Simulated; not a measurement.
The calculation used DFT PBE, scalar-relativistic, plane waves, PAW. All cells share a 420 eV cutoff and Γ-centred k meshes spaced at most about 0.3 Å⁻¹ (2π included). No spin polarisation in the final relaxations.

These are static total energies at zero pressure.

Two forms of MgZn2S3 were relaxed alike.

A.

```
CELL_PARAMETERS angstrom
6.77629 0.00000 0.00000
-3.38815 5.86844 0.00000
0.00000 0.00000 6.38231
ATOMIC_POSITIONS crystal
Mg 0.66667 0.33333 0.99849
Mg 0.33333 0.66667 0.99849
Zn 0.33014 0.00000 0.50021
Zn 0.00000 0.33014 0.50021
Zn 0.66986 0.66986 0.50021
Zn 0.00000 0.00000 0.99958
S 0.00000 0.00000 0.37175
S 0.66667 0.33333 0.38563
S 0.33333 0.66667 0.38563
S 0.32310 0.00000 0.86993
S 0.00000 0.32310 0.86993
S 0.67690 0.67690 0.86993
```

B.

```
CELL_PARAMETERS angstrom
-1.82125 1.82125 7.71700
1.82125 -1.82125 7.71700
1.82125 1.82125 -7.71700
ATOMIC_POSITIONS crystal
Mg 0.50000 0.50000 0.00000
Zn 0.83193 0.83193 0.00000
Zn 0.16807 0.16807 0.00000
S 0.00000 0.00000 0.00000
S 0.66930 0.66930 0.00000
S 0.33070 0.33070 0.00000
```

Task: Which would you expect to be lower, and how large is the difference?

Result: A is lower, by 206 meV/atom. A has Mg and Zn ordered on wurtzite sites, space group P31m (No. 157), 21.2 Å³/atom and a gap of 2.34 eV on its mesh; B has Mg and Zn ordered on rock salt sites, space group I4/mmm (No. 139), 17.1 Å³/atom and a gap of 0.42 eV. Counting S atoms around Mg and Zn (those within 1.25 times the shortest such distance or 1.15 times the sum of covalent radii, 1.27 where that leaves under three), A has Mg 4, Zn 4 and B has Mg 6, Zn 6. The lower one is the more open, so pressure narrows the difference. In A, Mg is surrounded by 4 S at 2.44–2.47 Å; Zn on a site of symmetry m has 4 S at 2.36–2.38 Å; around S on a site of symmetry 3m lie 4 Zn at 2.38 Å; 3 more sites not described. In B, Mg is surrounded by 6 S at 2.58–2.61 Å; Zn has 6 S at 2.51–2.59 Å; around S on a site of symmetry 4/mmm lie 4 Mg at 2.58 Å and 2 Zn at 2.59 Å; 1 more site not described. Both come from invented guesses.

Kohn–Sham gaps at this level usually fall short of measured ones. Cells relaxed within their symmetry can be saddle points.

Timing: of two of the runs behind this (PBE cell relaxation; inputs of 6 to 12 atoms), the shorter took 1.8 min of wall time and the longer 4.5 min, on one thread of Arm Neoverse V1. Launch command: `dft run input.yaml --threads 1 --pin off --max-ram 2560MiB --backend cpu --events-out ev --progress --plain --runs-dir out`. The hosts were shared, and the program was a development build.
